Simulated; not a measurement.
**ScAl2: rattling a relaxed structure**

The cell was found from a structure generator's guess, not taken from experiment.

Level of theory: DFT PBE, scalar-relativistic, plane waves, PAW. Cutoff 420 eV; k points 8×8×8 on the computed 6-atom cell (Γ-centred); Gaussian smearing, width 0.10 eV; no spin polarisation.

The cell below (6 atoms, space group Fd-3m (No. 227)) is relaxed within its symmetry.

```
CELL_PARAMETERS angstrom
0.00000 3.79259 3.79259
3.79259 0.00000 3.79259
3.79259 3.79259 0.00000
ATOMIC_POSITIONS crystal
Sc 0.00000 0.00000 0.00000
Sc 0.25000 0.25000 0.25000
Al 0.62500 0.62500 0.62500
Al 0.12500 0.62500 0.62500
Al 0.62500 0.62500 0.12500
Al 0.62500 0.12500 0.62500
```

For the test a repeat of it with 12 atoms (edges 5.36, 5.36, 9.29 Å) was strained at random (σ = 1.5 % a component), the atoms were moved at random (σ = 0.15 Å), and all was relaxed again on a coarse 6×6×6 mesh (in the run’s order of axes) with 0.20 eV smearing, with no symmetry imposed.

Task: Does it come back?

Result: It returns, within 1 meV/atom of the unmoved cell on that mesh and with the same symmetry when read at 0.1 Å. So it is stable against the distortions that fit this cell and that this random move excites. Modes that don't fit the cell aren't tested.

Wall times, where recorded: PBE single point (12 atoms), 9.4 s; PBE cell relaxation (2 runs, 6 to 12 atoms), 7.3 s to 3.8 min each. They ran on one thread of Intel Xeon 6975P-C (Granite Rapids). This isn't a like-for-like benchmark. The hosts were shared, so the times are rough. The program was a development build.
